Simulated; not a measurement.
All numbers below come from an electronic-structure code, DFT PBE, scalar-relativistic, plane waves, PAW. All cells share a 420 eV cutoff and Γ-centred k meshes spaced about 0.3 Å⁻¹ or finer (0.25 for metals, 2π included). No spin polarisation.

Relaxed structures of In4Te3, with energies over the first row. Coordination counts Te atoms around In (those within 1.25 times the shortest such distance or 1.15 times the sum of covalent radii, 1.27 where that leaves under three; a plus sign parts nearer from farther groups; a slash parts the counts of unlike sites).

```
#    form                 sites  V (Å³/atom)  coordination  ΔE (meV/atom)
1    R-3m  In 6c, 6c; Te 3a, 6c         31.7        In 3/6              0
2   P-3m1  In 2c, 2d; Te 2d, 1a         35.9      In 3/3+3              0
3   P-3m1  In 2d, 2d; Te 2c, 1b         32.1        In 3/6             33
4   I-43d        In 16c; Te 12a         31.4          In 6             51
5  I4/mcm     In 16l; Te 8h, 4a         31.8          In 5             99
```

A further structure, relaxed alike:

```xyz
7
Lattice="6.2667 0.0000 0.0000 0.0000 6.2667 0.0000 0.0000 0.0000 6.2667" Properties=species:S:1:pos:R:3 pbc="T T T"
In    4.3229    4.3229    4.3229
In    1.9437    1.9437    4.3229
In    1.9437    4.3229    1.9437
In    4.3229    1.9437    1.9437
Te    0.0000    0.0000    3.1333
Te    3.1333    0.0000    0.0000
Te    0.0000    3.1333    0.0000
```

Q: Place it among the others.

A: It is the highest, 111 meV/atom above row 1, with space group P-43m (No. 215) and 35.2 Å³/atom. Counting Te atoms around In, this cell has In 3 and row 1 has In 3/6. In has 3 Te at 3.00 Å and 3 In at 3.36 Å; around Te lie 4 In at 3.00 Å.

The k mesh leaves some 4 meV/atom of noise in the energy of each metallic cell. These runs have no spin–orbit coupling, which can matter for Te. With atoms moved at random, row 1, row 2 and row 3 came back. Row 4, row 5 and the further cell had no clear such test and can be saddle points. The part of the Crystallography Open Database at hand lists In4Te3 in space group No. 58, which no cell shown has.

Run times: 6 of the runs behind this (PBE cell relaxation; inputs of 7 to 14 atoms) needed 59 s to 6.9 min of wall time each (median 3.4 min), on one thread of Intel Xeon 6975P-C (Granite Rapids). Launch command: `dft run input.yaml --threads 1 --pin off --max-ram 2560MiB --backend cpu --events-out ev --progress --plain --runs-dir out`. The hosts were shared, and the program was a development build.
